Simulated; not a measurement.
## Relaxing Mo3Rh

All numbers below come from an electronic-structure code, DFT r2SCAN, scalar-relativistic, plane waves, PAW. Cutoff 500 eV, Γ-centred k mesh, Gaussian smearing, no spin polarisation in the final step.

This is the end of a relaxation of cell and atoms.

```xyz
4
Lattice="0.0000 3.1257 3.1257 3.1257 0.0000 3.1257 3.1257 3.1257 0.0000" Properties=species:S:1:pos:R:3 pbc="T T T"
Mo    3.1257    3.1257    3.1257
Mo    1.5629    1.5629    1.5629
Mo    4.6886    4.6886    4.6886
Rh    0.0000    0.0000    0.0000
```

The zero of energy is the elements' standard structures at the same level; no fitted shifts are applied.

(1) What space group does it have?

(2) How far does it lie from the elements in energy?

(3) Is it a metal?

Answers

(1) Fm-3m (No. 225). Conventional cell: a = 6.251 Å. Mo on Wyckoff site b (1 atom of the primitive cell) is coordinated by 8 Mo at 2.71 Å and 6 Rh at 3.13 Å; around Mo on Wyckoff site c (2 atoms of the primitive cell) lie 4 Mo at 2.71 Å, 4 Rh at 2.71 Å and 6 Mo at 3.13 Å; around Rh lie 8 Mo at 2.71 Å and 6 Mo at 3.13 Å.

(2) 0.23 eV/atom.

(3) Yes, bands cross the Fermi level on the 14×14×14 mesh.

The final run used a 14×14×14 mesh on its 4-atom cell and 0.10 eV smearing. For metals, differences of a few meV/atom aren't resolved. The cell came from a trial start, so Mo3Rh may not exist in this structure.

Cost: 3 runs of about 2.3 core-minutes in all, on Arm Neoverse V2 (shared hosts).